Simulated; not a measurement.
All numbers below come from an electronic-structure code, DFT PBE, scalar-relativistic, plane waves, PAW. Settings: cutoff 420 eV, Γ-centred meshes spaced at most about 0.3 Å⁻¹, and about 0.25 Å⁻¹ or finer for metals (2π included), Gaussian smearing. No spin polarisation.

Each guess is relaxed in cell and atoms at zero pressure, on a coarse mesh first where it starts far from rest and then on a converged one. The steps can't lower the symmetry of the start, but it can rise. Energies are static (0 K, no zero-point motion).

Two unrelaxed guesses for TaTi₅N₆:

A. (collinear spin from parallel moments)

```
CELL_PARAMETERS angstrom
5.36241 0.00000 0.00000
-2.68120 4.64398 0.00000
0.00000 0.00000 6.01500
ATOMIC_POSITIONS crystal
Ti 0.00000 0.00000 0.50000
Ti 0.33333 0.66667 0.25000
Ti 0.33333 0.66667 0.75000
Ti 0.66667 0.33333 0.25000
Ti 0.66667 0.33333 0.75000
Ta 0.00000 0.00000 0.00000
N 0.50000 0.00000 0.00000
N 0.50000 0.00000 0.50000
N 0.50000 0.50000 0.00000
N 0.50000 0.50000 0.50000
N 0.00000 0.50000 0.00000
N 0.00000 0.50000 0.50000
```

B. (collinear spin from parallel moments)

```
CELL_PARAMETERS angstrom
3.28058 0.00000 0.00000
0.00000 3.28058 0.00000
0.00000 0.00000 13.91830
ATOMIC_POSITIONS crystal
Ti 0.00000 0.00000 0.00000
Ti 0.50000 0.50000 0.16667
Ti 0.00000 0.00000 0.33333
Ti 0.00000 0.00000 0.66667
Ti 0.50000 0.50000 0.83333
Ta 0.50000 0.50000 0.50000
N 0.00000 0.00000 0.16667
N 0.50000 0.50000 0.33333
N 0.00000 0.00000 0.50000
N 0.50000 0.50000 0.66667
N 0.00000 0.00000 0.83333
N 0.50000 0.50000 0.00000
```

Question: Do they relax into the same structure? If not, which is lower?

Answer: No. B ends lower, by 0.50 eV/atom. A: P6/mmm at 12.5 Å³/atom → P6/mmm at 10.5 Å³/atom; B: P4/mmm at 12.5 Å³/atom → P4/mmm at 9.8 Å³/atom. Counting N atoms around Ta and Ti (those within 1.25 times the shortest such distance or 1.15 times the sum of covalent radii, 1.27 where that leaves under three), the end of A and the end of B both have Ta 6, Ti 6. End of A. Conventional cell: a = 5.046 Å, c = 5.719 Å. Ti on a site of symmetry 6/mmm is surrounded by 6 N at 2.52 Å and 2 Ta at 2.86 Å; Ta has 6 N at 2.52 Å, 2 Ti at 2.86 Å and 12 Ti at 3.25 Å; N on its first site has 4 Ti at 2.05 Å, 2 Ta at 2.52 Å and 4 N at 2.52 Å; 2 more sites not described. End of B. Conventional cell: a = 3.032 Å, c = 12.812 Å. Ti on a site of symmetry 4/mmm is surrounded by 6 N at 2.11–2.14 Å; around Ta lie 6 N at 2.14–2.17 Å, 4 Ta at 3.03 Å and 8 Ti at 3.08 Å; around N on a site of symmetry 4mm lie 6 Ti at 2.08–2.14 Å; 5 more sites not described.

Ends held by symmetry can be saddle points. Spin–orbit coupling, which can matter for Ta, is left out.
